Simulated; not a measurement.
Computed with DFT PBE, scalar-relativistic, plane waves, PAW. All cells share a 420 eV cutoff and Γ-centred k meshes spaced at most about 0.3 Å⁻¹ (about 0.25 or finer for metals, 2π included). Spin is collinear in cells that carry moments; the others ran without spin or lost their moments.

Temperature and zero-point effects are left out.

Two forms of Sc3B2Sb were relaxed alike.

1. (parallel moments up to 0.2 μB)

```xyz
6
Lattice="6.7826 0.0000 0.0000 -3.3913 5.8739 0.0000 0.0000 0.0000 3.1760" Properties=species:S:1:pos:R:3 pbc="T T T"
Sc    1.5339    3.0303    0.0000
Sc    0.0000    5.6871    0.0000
Sc   -1.5339    3.0303    0.0000
B     3.3913    1.9580    0.0000
B     3.3913    1.9580    1.5880
Sb    0.0000    0.0000    0.0000
```

2. (no moments)

```xyz
6
Lattice="3.0218 0.0000 0.0000 0.0000 3.0218 0.0000 0.0000 0.0000 10.8860" Properties=species:S:1:pos:R:3 pbc="T T T"
Sc    1.5109    1.5109    2.4964
Sc    1.5109    1.5109    5.4430
Sc    1.5109    1.5109    8.3896
B     0.0000    0.0000    3.8554
B     0.0000    0.0000    7.0306
Sb    0.0000    0.0000    0.0000
```

**Question.** Which form is favoured at zero pressure, and by what margin per atom?

**Answer.** Cell 2 is lower, by 179 meV/atom. Cell 1 has space group P-6m2 (No. 187), 21.1 Å³/atom and no gap on its mesh; cell 2 has space group P4/mmm (No. 123), 16.6 Å³/atom and no gap. Counting B or Sb atoms around Sc (for each partner element, those within 1.25 times its shortest distance or 1.15 times the sum of covalent radii, where it is the nearest in units of that sum or under 1.3; a plus sign parts groups by distance over the sum of covalent radii), cell 1 has Sc 1+4 and cell 2 has Sc 8. Cell 1 holds B–B chains (shortest 1.59 Å); cell 2 holds Sb–Sb nets (shortest 3.02 Å). Their magnetic states differ too. The denser one is the lower, and pressure would at first widen the difference. In cell 1, Sc has 1 B at 2.14 Å, 2 B at 2.67 Å, 4 Sc at 3.07–3.18 Å and 2 Sb at 3.40 Å; around B on its first site lie 2 B at 1.59 Å and 3 Sc at 2.14 Å; Sb has 2 Sb at 3.18 Å and 6 Sc at 3.40 Å; 1 more site not described. In cell 2, Sc on a site of symmetry 4mm has 4 B at 2.53 Å, 5 Sc at 2.95–3.02 Å and 4 Sb at 3.29 Å; B has 8 Sc at 2.53–2.66 Å and 5 B at 3.02–3.18 Å; Sb is surrounded by 4 Sb at 3.02 Å and 8 Sc at 3.29 Å; 1 more site not described. Both come from invented guesses.

These runs have no spin–orbit coupling, which can matter for Sb. Another magnetic order may lie lower. Cells relaxed within their symmetry can be saddle points.
